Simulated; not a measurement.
All numbers below come from an electronic-structure code, DFT PBE, scalar-relativistic, plane waves, PAW. All cells share a 420 eV cutoff and Γ-centred k meshes spaced at most about 0.3 Å⁻¹ (about 0.25 or finer for metals, 2π included). No spin polarisation.

Each guess is relaxed in cell and atoms at zero pressure, on a coarse mesh first where it starts far from rest and then on a converged one. The steps can't lower the symmetry of the start, but it can rise. Energies are static (0 K, no zero-point motion).

Two unrelaxed guesses for PN:

A.

Space group Pnma (No. 62). a = 5.555 Å, b = 2.571 Å, c = 3.227 Å, α = 90.00°, β = 90.00°, γ = 90.00°
| atom | site | symmetry | x | y | z |
| --- | --- | --- | --- | --- | --- |
| P | 4c | .m. | 0.0565 | 0.7500 | 0.8499 |
| N | 4c | .m. | 0.1543 | 0.2500 | 0.5312 |

B.

Space group Cmmm (No. 65). a = 2.679 Å, b = 8.783 Å, c = 2.787 Å, α = 90.00°, β = 90.00°, γ = 90.00°
| atom | site | symmetry | x | y | z |
| --- | --- | --- | --- | --- | --- |
| P | 4i | m2m | 0.0000 | 0.8050 | 0.0000 |
| N | 4j | m2m | 0.0000 | 0.9060 | 0.5000 |

**Question.** Where do they end, and which end is lower?

**Answer.** B ends lower, by 217 meV/atom. A: Pnma at 5.8 Å³/atom → Pnma at 8.9 Å³/atom; B: Cmmm at 8.2 Å³/atom → Cmmm at 17.6 Å³/atom. Counting N atoms around P (those within 1.25 times the shortest such distance or 1.15 times the sum of covalent radii), the end of A has P 4 and the end of B has P 2. The end of A and the end of B both hold P–P chains. End of A. Conventional cell: a = 6.251 Å, b = 3.050 Å, c = 3.738 Å. Around P lie 4 N at 1.84–1.96 Å and 2 P at 2.27 Å; around N lie 4 P at 1.84–1.96 Å. End of B. Conventional cell: a = 3.619 Å, b = 14.250 Å, c = 2.732 Å. Around P lie 2 N at 1.62 Å and 2 P at 2.29 Å; N has 2 P at 1.62 Å.

Shaken at random and relaxed again, the end of A falls into a cell with space group P2_1/c (No. 14), 214 meV/atom lower, so it is a saddle point or a shallow minimum. Shaken at random and relaxed again, the end of B came back. Neither end is the lowest form computed: that has space group Imm2 (No. 44) and lies 103 meV/atom below the better end. Even the lowest of the cells shown lies +0.09 eV/atom against the elements. No dispersion correction is applied, so the spacing and binding between layers, chains or molecules are poorly described (Cmmm), and this can change margins and order among such cells. Some structure types and database cells were kept out of the candidates from the start, so a known form may be missing.
